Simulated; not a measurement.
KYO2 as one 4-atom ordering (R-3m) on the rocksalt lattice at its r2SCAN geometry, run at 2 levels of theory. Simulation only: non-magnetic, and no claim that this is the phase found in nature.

The PBE+SOC input:
```yaml
crystal:
  lattice:
    - [1.7281701464, 0.9977594992, 6.1938572461]
    - [-1.7281701464, 0.9977594992, 6.1938572461]
    - [0.0, -1.9955189985, 6.1938572461]
  atoms:
    - { symbol: K, position: [1.0, 0.0, 0.0] }
    - { symbol: "Y", position: [0.5, 0.5, 0.5] }
    - { symbol: O, position: [0.2287503001, 0.2287503001, 0.2287503001] }
    - { symbol: O, position: [0.7712496999, 0.7712496999, 0.7712496999] }
kpoints:
  mp_grid: { grid: [8, 8, 8] }
  band_path:
    path:
      - [0.0, 0.0, 0.0]
      - [0.5, 0.5, 0.5]
      - [0.8160336521, 0.1839663479, 0.5]
      - [0.5, -0.1839663479, 0.1839663479]
      - [0.5, 0.0, 0.0]
      - [0.3419831739, -0.3419831739, 0.0]
      - [0.6580168261, 0.0, 0.3419831739]
      - [0.5, 0.0, 0.5]
      - [0.0, 0.5, 0.5]
    npoints: 1
hamiltonian:
  xc: pbe
scf:
  occupations: { method: fixed }
  n_extra_bands: 10
magnetization:
  noncollinear: true
  spin_orbit: true
output:
  forces: true
  stress: true
  eigenvalues: true
```

Main results, then, where recorded, the levels near the gap in eV from the Fermi energy (columns number the bands from 0), one row a point of the path (Γ, T, H₂, H₀, L, S₀, S₂, F, F):
```
Crystal: 4 atoms, lattice volume = 64.080 Å³
Symmetry: 12 space group operations + 12 with time reversal
Magnetic group: BNS 166.98 (UNI 1328)
```
```
Basis set: ecut = 420 eV, 1245 PW (Γ), FFT grids on a1−a3, a2−a3, a3
k-points: 65 of 512
SCF 1 converged in 8 iterations: F = -6528.162516 eV  dr2 = 1.67e-8
Free energy (F): -6528.162516 eV
Fermi energy:    7.268090 eV
--- Forces (eV/Å), atoms counted from 1 ---
  atom   1  K       0.00000      0.00000      0.00000
  atom   2  Y       0.00000      0.00000      0.00000
  atom   3  O       0.00000      0.00000      0.06399
  atom   4  O       0.00000      0.00000    -0.06399
--- Stress (GPa, compression-positive) ---
        2.099019       0.000000       0.000000
        0.000000       2.099019       0.000000
        0.000000       0.000000       1.920104
  P = ⅓ Tr σ = 2.0394 GPa (20.394 kbar)
```
```tsv
band_24	band_25	band_26	band_27	band_28	band_29	band_30	band_31	band_32	band_33	band_34	band_35	band_36	band_37
-1.789	-1.789	-0.242	-0.242	-0.043	-0.043	0.000	0.000	4.280	4.280	6.119	6.119	6.127	6.127
-1.737	-1.737	-0.939	-0.939	-0.133	-0.133	-0.090	-0.090	5.336	5.336	5.916	5.916	6.277	6.277
-1.413	-1.413	-0.902	-0.902	-0.894	-0.894	-0.434	-0.434	5.356	5.356	6.329	6.329	6.863	6.863
-1.413	-1.413	-0.902	-0.902	-0.894	-0.894	-0.434	-0.434	5.356	5.356	6.329	6.329	6.863	6.863
-1.184	-1.184	-0.963	-0.963	-0.629	-0.629	-0.406	-0.406	4.938	4.938	5.890	5.890	6.940	6.940
-1.444	-1.444	-0.919	-0.919	-0.881	-0.881	-0.421	-0.421	5.393	5.393	6.484	6.484	6.667	6.667
-1.444	-1.444	-0.919	-0.919	-0.881	-0.881	-0.421	-0.421	5.393	5.393	6.484	6.484	6.667	6.667
-1.223	-1.223	-0.910	-0.910	-0.313	-0.313	-0.241	-0.241	4.036	4.036	6.501	6.501	7.741	7.741
-1.223	-1.223	-0.910	-0.910	-0.313	-0.313	-0.241	-0.241	4.036	4.036	6.501	6.501	7.741	7.741
```

The PBE+SOC gap is indirect, 4.04 eV (Γ to F), below the direct gap of 4.28 eV at F.

Q: Another run on the same cell gave
```
Basis set: ecut = 420 eV, 1245 PW (Γ), FFT grids on a1−a3, a2−a3, a3
k-points: 32 of 216
SCF 1 stopped early in 2 iterations: F = -6527.408864 eV  dr2 = 2.61e-4
SCF 2 stopped early in 7 iterations: F = -6530.664011 eV  dr2 = 1.08e-6
hybrid outer 1: dexx = +1.796e-2 eV, tail = 2.25e-5 eV
SCF 3 converged in 4 iterations: F = -6530.664101 eV  dr2 = 5.52e-10
hybrid outer 2: dexx = +4.283e-7 eV, tail = 1.18e-8 eV, Δε = 1.91e-3 eV, ΔF = 2.58e-3 eV/Å
Free energy (F): -6530.664102 eV
Fermi energy:    5.771691 eV
--- Forces (eV/Å), atoms counted from 1 ---
  atom   1  K       0.00000      0.00000      0.00000
  atom   2  Y       0.00000      0.00000      0.00000
  atom   3  O       0.00000      0.00000    -0.10920
  atom   4  O       0.00000      0.00000      0.10920
--- Stress (GPa, compression-positive) ---
       -0.417770       0.000000       0.000000
        0.000000      -0.417770       0.000000
        0.000000       0.000000      -0.256825
  P = ⅓ Tr σ = -0.3641 GPa (-3.641 kbar)
```
```tsv
band_12	band_13	band_14	band_15	band_16	band_17	band_18
-1.905	-0.219	0.000	0.000	6.540	8.673	8.673
-1.849	-0.921	-0.094	-0.094	7.670	8.332	8.848
-1.507	-0.934	-0.930	-0.462	7.785	8.838	9.436
-1.507	-0.934	-0.930	-0.462	7.785	8.838	9.436
-1.275	-0.991	-0.635	-0.436	7.343	8.308	9.520
-1.537	-0.954	-0.915	-0.448	7.825	9.023	9.197
-1.537	-0.954	-0.915	-0.448	7.825	9.023	9.197
-1.265	-0.990	-0.314	-0.260	6.369	9.044	10.394
-1.265	-0.990	-0.314	-0.260	6.369	9.044	10.394
```
Which level of theory and mesh gave it?

A: It is PBE0, judged by the exchange loop and the size of the gap (a near hybrid could fit too), on 6×6×6; the blocks that differ from the first input, but for the band path:
```yaml
kpoints:
  mp_grid: { grid: [6, 6, 6] }
hamiltonian:
  xc: pbe0
scf:
  occupations: { method: fixed }
  n_extra_bands: 5
```
(magnetization left out)
With PBE0 the valence top lies at Γ and the conduction bottom at F, 6.37 eV higher; the smallest vertical gap, at Γ, is 6.54 eV. The mean stress, -0.4 GPa, is small, and the program warns that its thresholds are loose for a hybrid's stress.

Small level splittings and stresses of the hybrids carry the error of their coarser meshes.

Totals of different functionals, or with and without spin-orbit coupling, can't be compared.

Only the levels marked +SOC include spin-orbit coupling.

Time and hardware: 5 timed runs behind this (inputs of 4 atoms) needed 2.5 s to 2.6 min of wall time each (median 14 s), on 2 threads of Intel Xeon 6975P-C (Granite Rapids). Among them: PBE band structure, 2.5 s; PBE relaxation, 14 s; r2SCAN relaxation, 21 s; PBE0 single point, 2.6 min. Launch command: `dft run input.yaml --threads 2 --pin off --max-ram 2211MiB --backend cpu --events-out ev --progress --plain --runs-dir out`. Each time covers all that its run computed. The hosts were shared with other jobs. The program was a development build.
